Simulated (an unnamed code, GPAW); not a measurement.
MgCdTe₂: PBE in single-zeta orbitals, run from Python

These are simulated results from GPAW 26.7.0, not measurements. The cell was built from a prototype and was relaxed with r2SCAN in plane waves (unnamed code). It may be hypothetical. All runs are without spin polarisation.

Space group P3m1 (No. 156), trigonal; a = 4.607 Å, c = 7.519 Å in the conventional setting, 34.55 Å³ an atom. Mg has 4 Te at 2.80–2.81 Å; Cd has 4 Te at 2.84 Å; Te has 1 Mg at 2.81 Å and 3 Cd at 2.84 Å; Te has 3 Mg at 2.80 Å and 1 Cd at 2.84 Å.

The basis is minimal: single zeta, one radial function for each shell that the log's basis lists. It describes the filled bands fairly and the empty ones poorly.

Input script:

```python
import json
from ase import Atoms
from gpaw import GPAW, PW, FermiDirac

atoms = Atoms(['Mg', 'Cd', 'Te', 'Te'],
              cell=[[4.606952, -0.0, -0.0], [-2.303476, 3.989737, 0.0], [-0.0, 0.0, 7.518983]],
              scaled_positions=[[0.333333, 0.666667, -0.002656], [0.666667, 0.333333, 0.501994], [0.333333, 0.666667, 0.37075], [0.666667, 0.333333, 0.879912]],
              pbc=True)
calc = GPAW(mode='lcao', basis='sz(dzp)', h=0.2, xc='PBE', kpts={'size': (6, 6, 2), 'gamma': True},
            occupations=FermiDirac(0.02), maxiter=100, legacy_gpaw=True, txt='gpaw.txt')
atoms.calc = calc
res = {'energy': atoms.get_potential_energy(force_consistent=True)}
res['electrons'] = calc.get_number_of_electrons()
res['k'] = calc.get_ibz_k_points().tolist()
res['levels'] = [calc.get_eigenvalues(kpt=i).tolist() for i in range(len(res['k']))]
points = [[0.0, 0.0, 0.0], [0.5, 0.0, 0.0], [0.333333, 0.333333, 0.0], [0.0, 0.0, 0.5], [0.5, 0.0, 0.5], [0.333333, 0.333333, 0.5]]
bands = calc.fixed_density(kpts=points, symmetry='off', txt='bands.txt')
res['points'] = [bands.get_eigenvalues(kpt=i).tolist() for i in range(len(points))]
json.dump(res, open('results.json', 'w'))
print('free energy (eV):', round(res['energy'], 5))
```

Command: `python run.py`.

The log gpaw.txt, trimmed of paths, versions and times, then the last line on the terminal. An iter line gives the energy in eV and the logarithms of the changes of orbitals (plane waves alone) and density (c: converged):

```
___ ___ ___ _ _ _
 |   |   |_  | | | |

 | | | | | . | | | |

 |__ |  _|___|_____|  26.7.0
 |___|_|

Input parameters:
  basis: sz(dzp)
  h: 0.2
  kpts: {gamma: True,
         size: (6, 6, 2)}
  maxiter: 100
  mode: lcao
  occupations: {fixmagmom: False,
                name: fermi-dirac,
                width: 0.02}
  xc: PBE

System changes: positions, numbers, cell, pbc, initial_charges, initial_magmoms

Initialize ...

species:
  Mg:
    name:    Magnesium
    Z:       12.0
    valence: 10
    core:    2
    charge:  0.0  # [|e|]
    compensation charges:
      type: gauss
      rc: 0.33  # [Å]
      lmax: 2
    cutoffs:
      filter: 1.86  # [Å]
      core: 0.54  # [Å]
    projectors
    | kind |    occ | energy [eV] | rcut [Å] |

    |------|--------|-------------|----------|

    |   2s |  2.000 |     -79.840 |    1.090 |

    |   3s |  2.000 |      -4.705 |    1.090 |

    |   2p |  6.000 |     -46.613 |    1.085 |

    |   3p |  0.000 |      -1.330 |    1.085 |

    |    d |        |       0.000 |    1.037 |

    LCAO basis set for Mg:
      Name: sz(dzp)
      Number of radial functions: 4
      Number of spherical harmonics: 8
        l=0, rc=2.7969 Bohr: 2s-sz confined orbital
        l=0, rc=9.2344 Bohr: 3s-sz confined orbital
        l=1, rc=3.1406 Bohr: 2p-sz confined orbital
        l=1, rc=12.7188 Bohr: 3p-sz confined orbital
      Number of RI-basis functions 0

  Cd:
    name:    Cadmium
    Z:       48.0
    valence: 12
    core:    36
    charge:  0.0  # [|e|]
    compensation charges:
      type: gauss
      rc: 0.38  # [Å]
      lmax: 2
    cutoffs:
      filter: 2.12  # [Å]
      core: 2.62  # [Å]
    projectors
    | kind |    occ | energy [eV] | rcut [Å] |

    |------|--------|-------------|----------|

    |   5s |  2.000 |      -5.655 |    1.191 |

    |   5p |  0.000 |      -1.186 |    1.228 |

    |   4d | 10.000 |     -11.739 |    1.164 |

    |    s |        |      21.556 |    1.191 |

    |    p |        |      26.026 |    1.228 |

    |    d |        |      15.473 |    1.164 |

    LCAO basis set for Cd:
      Name: sz(dzp)
      Number of radial functions: 3
      Number of spherical harmonics: 9
        l=0, rc=8.5781 Bohr: 5s-sz confined orbital
        l=1, rc=12.6406 Bohr: 5p-sz confined orbital
        l=2, rc=4.9062 Bohr: 4d-sz confined orbital
      Number of RI-basis functions 0

  Te:
    name:    Tellurium
    Z:       52.0
    valence: 6
    core:    46
    charge:  0.0  # [|e|]
    compensation charges:
      type: gauss
      rc: 0.36  # [Å]
      lmax: 2
    cutoffs:
      filter: 2.09  # [Å]
      core: 3.17  # [Å]
    projectors
    | kind |    occ | energy [eV] | rcut [Å] |

    |------|--------|-------------|----------|

    |   5s |  2.000 |     -15.089 |    1.180 |

    |   5p |  4.000 |      -5.955 |    1.196 |

    |    s |        |      12.123 |    1.180 |

    |    p |        |      21.256 |    1.196 |

    |    d |        |       0.000 |    1.238 |

    LCAO basis set for Te:
      Name: sz(dzp)
      Number of radial functions: 2
      Number of spherical harmonics: 4
        l=0, rc=6.2500 Bohr: 5s-sz confined orbital
        l=1, rc=8.0156 Bohr: 5p-sz confined orbital
      Number of RI-basis functions 0

Reference energy: -527204.130093  # eV

Spin-paired calculation

Convergence criteria:
 Maximum [total energy] change in last 3 cyles: 0.0005 eV / valence electron
 Maximum integral of absolute [dens]ity change: 0.0001 electrons / valence electron
 Maximum integral of absolute [eigenst]ate change: 4e-08 eV^2 / valence electron
 Maximum number of scf [iter]ations: 100
 (Square brackets indicate name in SCF output, whereas a 'c' in
 the SCF output indicates the quantity has converged.)

Symmetries present (total): 1

  ( 1  0  0)
  ( 0  1  0)
  ( 0  0  1)

72 k-points: 6 x 6 x 2 Monkhorst-Pack grid + [1/12,1/12,1/4]
40 k-points in the irreducible part of the Brillouin zone
       k-points in crystal coordinates                weights
   0:     0.00000000    0.00000000    0.00000000          1/72
   1:     0.00000000    0.00000000    0.50000000          1/72
   2:     0.00000000    0.16666667    0.00000000          2/72
   3:     0.00000000    0.16666667    0.50000000          2/72
   4:     0.00000000    0.33333333    0.00000000          2/72
   5:     0.00000000    0.33333333    0.50000000          2/72
   6:     0.00000000    0.50000000    0.00000000          1/72
   7:     0.00000000    0.50000000    0.50000000          1/72
   8:     0.16666667   -0.33333333    0.00000000          2/72
   9:     0.16666667   -0.33333333    0.50000000          2/72
          ...
  39:     0.50000000    0.50000000    0.50000000          1/72

Wave functions: LCAO
  Diagonalizer: Serial LAPACK
  Atomic Correction: dense with blas
  Data-type: complex

Occupation numbers: Fermi-Dirac:
  width: 0.0200  # eV

Eigensolver
   LCAO using direct dense diagonalizer

Densities:
  Coarse grid: 20*20*36 grid
  Fine grid: 40*40*72 grid
  Total Charge: 0.000000

Density mixing:
  Method: separate
  Backend: msr1
  Linear mixing parameter: 0.05
  old densities: 10
  Width of damping distribution: 1.1
  Damping of long wavelength oscillations: 20

Hamiltonian:
  XC and Coulomb potentials evaluated on a 40*40*72 grid
  Using the PBE Exchange-Correlation functional
  Interpolation: tri-quintic (5. degree polynomial)
  Poisson solver: FastPoissonSolver using
    Stencil: 8*3+1=25 point O(h^6) finite-difference Laplacian
    FFT axes: [np.int64(0), np.int64(1), np.int64(2)]
    FST axes: []

XC parameters: PBE with 2 nearest neighbor stencil

Total number of cores used: 1

Number of atoms: 4
Number of atomic orbitals: 25
Number of bands in calculation: 25
Number of valence electrons: 34
Bands to converge: occupied
Positions:
   0 Mg    -0.000002    2.659826   -0.019970    ( 0.0000,  0.0000,  0.0000)
   1 Cd     2.303478    1.329911    3.774484    ( 0.0000,  0.0000,  0.0000)
   2 Te    -0.000002    2.659826    2.787663    ( 0.0000,  0.0000,  0.0000)
   3 Te     2.303478    1.329911    6.616043    ( 0.0000,  0.0000,  0.0000)

Unit cell:
           periodic     x           y           z      points  spacing
  1. axis:    yes    4.606952   -0.000000   -0.000000    20     0.1995
  2. axis:    yes   -2.303476    3.989737    0.000000    20     0.1995
  3. axis:    yes   -0.000000    0.000000    7.518983    36     0.2089

  Lengths:   4.606952   4.606952   7.518983
  Angles:   90.000000  90.000000 120.000003

Effective grid spacing dv^(1/3) = 0.2125

iter:   1    -9.398720        c
iter:   2    -9.383447        c -1.30
iter:   3    -9.285342        c -1.32
iter:   4    -9.283625        c -2.15
iter:   5    -9.283357c       c -2.97
iter:   6    -9.283344c       c -3.69
iter:   7    -9.283343c       c -4.17c

Converged after 7 iterations.

Energy contributions relative to reference atoms: (reference = -527204.130093)

Kinetic:        +46.002322
Potential:      -40.702988
External:        +0.000000
XC:             -14.780018
Entropy (-ST):   -0.000000
Local:           +0.197341
SIC:             +0.000000
--------------------------
Free energy:     -9.283343
Extrapolated:    -9.283343

Showing only first 2 kpts
 Kpt  Band  Eigenvalues  Occupancy
  0    15      2.86009    2.00000
  0    16      2.86016    2.00000
  0    17      4.19641    0.00000
  0    18      5.45905    0.00000

  1    15      2.69266    2.00000
  1    16      2.69271    2.00000
  1    17      5.36618    0.00000
  1    18      5.83825    0.00000

Fermi level: 3.63587

Gap: 1.336 eV
Transition (v -> c):
  (s=0, k=0, n=16, [0.00, 0.00, 0.00]) -> (s=0, k=0, n=17, [0.00, 0.00, 0.00])
No difference between direct/indirect transitions

free energy (eV): -9.28334
```

The gap in the log is over the mesh alone; results.json adds the listed points. PBE in single-zeta orbitals gives a gap of 1.34 eV. On the same cell, plane-wave PBE (unnamed code, 6×6×4 k points and the special points) gives a gap of 1.32 eV and r2SCAN a gap of 1.84 eV; on shared hosts these took about 15 and 29 core-seconds on the 4-atom cell. Spin-orbit coupling, left out in all these runs, can cut or reorder the gap by tenths of an eV, up to about 1 eV with Pb or Bi.

No spin-orbit coupling is included; it can move band edges with weight on the heavy atoms by tenths of an eV.
